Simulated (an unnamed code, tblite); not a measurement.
PtSeS: GFN2-xTB, run from Python

These are simulated results from tblite 0.8.0, not measurements. The cell was built from a prototype and was relaxed with r2SCAN in plane waves (unnamed code). It may be hypothetical. It is a single sheet, repeated along a and b, with vacuum along c. All runs are without spin polarisation.

The sheet's in-plane cell has a = 3.620 Å, b = 3.620 Å (γ = 120.0°), and its outermost atoms lie 2.56 Å apart along the normal. Around Pt lie 3 S at 2.42 Å and 3 Se at 2.48 Å; around S lie 3 Pt at 2.42 Å; around Se lie 3 Pt at 2.48 Å.

tblite solves periodic systems at the zone centre alone, so the script builds a cluster of 3×3×1 conventional cells (27 atoms), which folds in a coarse mesh of k points.

run.py reads:

```python
import json
from ase import Atoms
from ase.build import make_supercell
from ase.units import Bohr, GPa, Hartree
from tblite.interface import Calculator

atoms = Atoms(['Pt', 'S', 'Se'],
              cell=[[3.619561, 0.0, 0.0], [-1.809781, 3.134632, -0.0], [0.0, -0.0, 29.873512]],
              scaled_positions=[[-0.0, -0.0, 0.302663], [0.333333, 0.666667, 0.343451], [0.666667, 0.333333, 0.257698]],
              pbc=True)
cluster = make_supercell(atoms, [[3, 0, 0], [0, 3, 0], [0, 0, 1]])
calc = Calculator('GFN2-xTB', cluster.numbers, cluster.positions / Bohr, lattice=cluster.cell[:] / Bohr, periodic=cluster.pbc)
calc.set('temperature', 0.02 / Hartree)
calc.set('max-iter', 150)
res = calc.singlepoint()
levels = res.get('orbital-energies') * Hartree
nv = round(res.get('orbital-occupations').sum() / 2)
cells = len(cluster) // len(atoms)
out = {'energy_per_cell': res.get('energy') * Hartree / cells, 'homo': levels[nv - 1], 'lumo': levels[nv],
       'stress': (-res.get('virial') * Hartree / cluster.get_volume() / GPa).tolist(), 'charges': res.get('charges')[:len(atoms)].tolist(), 'electrons': 2 * nv / cells}
json.dump(out, open('results.json', 'w'))
for key, value in out.items():
    print(key, value)
```

Command: `python run.py`.

Output:

```
------------------------------------------------------------
  cycle        total energy    energy error   density error
------------------------------------------------------------
      1     -99.17171431891  -9.9251279E+01   3.7891146E-01
      2     -95.35343257796   3.8182817E+00   3.4315353E-01
      3     -92.96473683355   2.3886957E+00   3.7570512E-01
      4     -99.40310137584  -6.4383645E+00   1.5693098E-01
      5     -99.59226236821  -1.8916099E-01   8.1854015E-02
      6     -99.66506183164  -7.2799463E-02   1.7162721E-02
      7     -99.66763502851  -2.5731969E-03   1.0747820E-02
      8     -99.66859977595  -9.6474744E-04   1.2572521E-03
      9     -99.66854632612   5.3449824E-05   1.3335548E-03
     10     -99.66861197917  -6.5653046E-05   2.7161998E-04
     11     -99.66861298859  -1.0094195E-06   1.5942621E-04
     12     -99.66861305189  -6.3295829E-08   7.7370794E-05
     13     -99.66861320838  -1.5649427E-07   3.0046254E-05
     14     -99.66861323305  -2.4670683E-08   4.5623708E-06
------------------------------------------------------------

energy_per_cell -301.3467899108784
homo -11.147141426425653
lumo -10.347873006043248
stress [[0.8928115686418671, -6.278885126775998e-06, 9.388381307810116e-06], [-6.278885126781309e-06, 0.8928019685660383, -6.107632746402898e-06], [9.388381307817498e-06, -6.1076327463919626e-06, 0.7891760884550907]]
charges [-0.0663491627172269, -0.041849566060529746, 0.10819396161908511]
electrons 22.0
```

The cycle table is in hartree for the whole cluster, and the lines after it are in eV (the energy for one cell). The printed stress is in GPa and positive in compression, and the pressure is its mean diagonal, here averaged over the vacuum too.

GFN2-xTB gives a gap of 0.80 eV. On the same cell, plane-wave PBE (unnamed code, 12×12×1 k points and the special points) gives a gap of 1.55 eV and r2SCAN a gap of 1.77 eV; on shared hosts these took about 19 and 46 core-seconds on the 3-atom cell. Spin-orbit coupling, left out in all these runs, can cut or reorder the gap by tenths of an eV, up to about 1 eV with Pb or Bi. xTB was fitted to molecules, so gaps, charges and pressures of solids can be far off, and the gap also depends on the size of the cluster.

xTB was fitted mostly to molecules, and a small cluster samples few k points, so gaps, pressures and kinks along a curve can be far from a solid's.

No spin-orbit coupling is included; it can move band edges with weight on the heavy atoms by tenths of an eV.
